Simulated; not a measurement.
MgCdTe2, ordered on the wurtzite lattice (P3m1) with 4 atoms a cell, relaxed with r2SCAN, was run under altered settings. All numbers are computed, without spin polarisation but where a row says otherwise.

```
Mg Cd Te
1.0
     4.60695    0.00000    0.00000
    -2.30348    3.98974    0.00000
     0.00000    0.00000    7.51898
Mg Cd Te
1 1 2
Direct
  0.33333 0.66667 0.99734
  0.66667 0.33333 0.50199
  0.33333 0.66667 0.37075
  0.66667 0.33333 0.87991
```

The base run's other keys:
```yaml
kpoints:
  mp_grid: { grid: [6, 6, 2] }
hamiltonian:
  xc: hse06
scf:
  occupations: { method: fixed }
  n_extra_bands: 5
```

It takes 15 iterations with 2731 plane waves at 420 eV and 14 k points, and leaves a mean stress of +0.01 GPa. The gap over this mesh is 2.168 eV. It ran on 4 threads of Arm Neoverse V2, with other jobs on the host.

Outcomes, with energy and stress as changes against the base:
```tsv
setting	outcome	ΔF (meV/atom)	Δ mean stress (GPa)	gap on the mesh (eV)	iterations	wall time
PBE hybrid, exx coeff 0.15, omega 0.1 1/Å	converged	–	+0.3	1.974	15	34 s
PBE hybrid, exx coeff 0.05, omega 0.1 1/Å	converged	–	+0.6	1.533	14	34 s
scf.mixing.ndim: 1	converged	0.0	0.0	2.168	21	42 s
```
A dash marks a value that wasn't obtained or can't be compared. Stress is positive in compression. The base took 38 s. The base's mesh is coarse for a hybrid, so its own values aren't converged.

- PBE hybrid, exx coeff 0.15, omega 0.1 1/Å. That is 15 % exact exchange, screened with ω = 0.1 1/Å, against HSE06's 25 % screened at 0.208 1/Å. The mean stress moves by +0.3 GPa and the gap on the mesh by -0.194 eV (to 1.974). Totals of different functionals aren't comparable. The program warns that on this mesh the truncation of the exchange isn't bounded, so part of the change can be an error of the mesh.
- PBE hybrid, exx coeff 0.05, omega 0.1 1/Å. That is 5 % exact exchange, screened with ω = 0.1 1/Å, against HSE06's 25 % screened at 0.208 1/Å. The mean stress moves by +0.6 GPa and the gap on the mesh by -0.635 eV (to 1.533). Totals of different functionals aren't comparable. The program warns that on this mesh the truncation of the exchange isn't bounded, so part of the change can be an error of the mesh.

Within 1 meV an atom, 0.1 GPa and 0.005 eV of the base stay: scf.mixing.ndim: 1.

Spin-orbit coupling is left out, which matters wherever the heavy atoms make up the band edges.

The stress of a hybrid is loosely converged in these runs.

The meshes of the hybrids are coarse, so their gaps aren't converged to the digits shown.
